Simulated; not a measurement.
Computed with DFT PBE, scalar-relativistic, plane waves, PAW. All cells share a 420 eV cutoff and Γ-centred k meshes spaced at most about 0.3 Å⁻¹ (about 0.25 or finer for metals, 2π included). No spin polarisation.

Temperature and zero-point effects are left out.

Compare these two cells of Rb3Sr3Pb2, each relaxed at this level.

A.

```yaml
crystal:
  lattice:
    - [7.82229, 0.00000, 0.00000]
    - [-3.91115, 6.77430, 0.00000]
    - [0.00000, 0.00000, 7.99393]
  atoms:
    - { symbol: Rb, position: [0.44387, 0.00000, 0.50000] }
    - { symbol: Rb, position: [0.00000, 0.44387, 0.50000] }
    - { symbol: Rb, position: [0.55613, 0.55613, 0.50000] }
    - { symbol: Sr, position: [0.68575, 0.00000, 0.00000] }
    - { symbol: Sr, position: [0.00000, 0.68575, 0.00000] }
    - { symbol: Sr, position: [0.31425, 0.31425, 0.00000] }
    - { symbol: Pb, position: [0.00000, 0.00000, 0.69666] }
    - { symbol: Pb, position: [0.00000, 0.00000, 0.30334] }
```

B.

```yaml
crystal:
  lattice:
    - [5.51183, 0.00000, 0.00000]
    - [0.00000, 5.51183, 0.00000]
    - [0.00000, 0.00000, 12.25203]
  atoms:
    - { symbol: Rb, position: [0.00000, 0.00000, 0.50000] }
    - { symbol: Rb, position: [0.00000, 0.00000, 0.00000] }
    - { symbol: Rb, position: [0.50000, 0.50000, 0.50000] }
    - { symbol: Sr, position: [0.00000, 0.50000, 0.76195] }
    - { symbol: Sr, position: [0.50000, 0.00000, 0.23805] }
    - { symbol: Sr, position: [0.50000, 0.50000, 0.00000] }
    - { symbol: Pb, position: [0.50000, 0.00000, 0.78238] }
    - { symbol: Pb, position: [0.00000, 0.50000, 0.21762] }
```

Question: Which would you expect to be lower, and how large is the difference?

Answer: A is lower, by 51 meV/atom. A has space group P-62m (No. 189), 53.0 Å³/atom and no gap on its mesh; B has space group P-4m2 (No. 115), 46.5 Å³/atom and no gap. Counting all near atoms (those within 1.25 times the shortest distance at each site; a plus sign parts nearer from farther groups), A has Rb 6+4, Sr 2+2, Pb 4+3 and B has Rb 12, Sr 12, Pb 8+4. The lower one is the more open, so pressure narrows the difference. In A, Rb has 2 Pb at 3.81 Å, 4 Rb at 3.98 Å and 2 Sr at 4.42 Å; Sr is surrounded by 2 Pb at 3.45 Å, 2 Sr at 4.26 Å and 2 Rb at 4.42 Å; around Pb lie 1 Pb at 3.14 Å, 3 Sr at 3.45 Å and 3 Rb at 3.81 Å. In B, Rb on its first site is surrounded by 4 Rb at 3.90 Å, 4 Sr at 4.23 Å and 4 Pb at 4.42 Å; Sr on a site of symmetry 2mm has 4 Pb at 3.91 Å, 2 Sr at 4.01 Å and 6 Rb at 4.01–4.23 Å; Pb has 2 Rb at 3.83 Å, 6 Sr at 3.83–3.91 Å and 4 Rb at 4.42 Å; 3 more sites not described. Both come from invented guesses.

These runs have no spin–orbit coupling, which can matter for Pb. Cells relaxed within their symmetry can be saddle points.
